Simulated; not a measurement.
# MoSe2: the cost of one run

Method: DFT PBE+D3(BJ), scalar-relativistic, plane waves, PAW, and further levels as typed in the inputs.

## 1. The system as given

It takes space group P-3m1 (No. 164, trigonal). The conventional cell has a = 3.290 Å, b = 3.290 Å, c = 25.800 Å, α = 90.00°, β = 90.00°, γ = 120.00°. Se (site symmetry 3m) is surrounded by 3 Mo at 2.53 Å. Mo (site symmetry 3m) is surrounded by 6 Se at 2.53 Å.

Coordinates:

```cif
data_structure
_symmetry_space_group_name_H-M 'P-3m1'
_symmetry_Int_Tables_number 164
_cell_length_a 3.2900
_cell_length_b 3.2900
_cell_length_c 25.8000
_cell_angle_alpha 90.000
_cell_angle_beta 90.000
_cell_angle_gamma 120.000
_cell_volume 241.85
loop_
_atom_site_label
_atom_site_type_symbol
_atom_site_symmetry_multiplicity
_atom_site_Wyckoff_symbol
_atom_site_fract_x
_atom_site_fract_y
_atom_site_fract_z
_atom_site_occupancy
Se1 Se 2 d 0.66667 0.33333 0.31008 1
Mo1 Mo 2 d 0.33333 0.66667 0.37481 1
Se2 Se 2 d 0.66667 0.33333 0.43953 1
```

## 2. Relaxing the atoms: Mo2Se4 sheet, no spin

Contents of input.yaml:

```yaml
crystal:
  lattice:
    - [3.29, 0.0, 0.0]
    - [-1.645, 2.8492235785, 0.0]
    - [0.0, 0.0, 25.8]
  atoms:
    - { symbol: Se, position: [0.6666666667, 0.3333333333, 0.3100775194] }
    - { symbol: Mo, position: [0.3333333333, 0.6666666667, 0.3748062016] }
    - { symbol: Se, position: [0.6666666667, 0.3333333333, 0.4395348837] }
    - { symbol: Se, position: [0.3333333333, 0.6666666667, 0.5604651163] }
    - { symbol: Mo, position: [0.6666666667, 0.3333333333, 0.6251937984] }
    - { symbol: Se, position: [0.3333333333, 0.6666666667, 0.6899224806] }
scf:
  occupations: { method: fixed }
  n_extra_bands: 6
output:
  forces: true
  stress: false
  write_density: true
  write_potential: true
  elf: true
  volumetric_format: npy
kpoints:
  mp_grid: { grid: [12, 12, 1] }
efield:
  axis: 3
  dipole_correction: true
hamiltonian:
  xc: pbe
  dispersion: d3bj
relax:
  f_tol: 0.005
  max_steps: 120
```

Command:

```bash
dft run input.yaml --threads 4 --pin off --max-ram 11264MiB --backend cpu --events-out ev --progress --plain --runs-dir out
```

**Question.** How long does this run take on 4 threads of Intel Xeon Platinum 8488C (Sapphire Rapids), shared host, and how much memory does it need?

About 25 s, with a peak of 0.82 GiB.
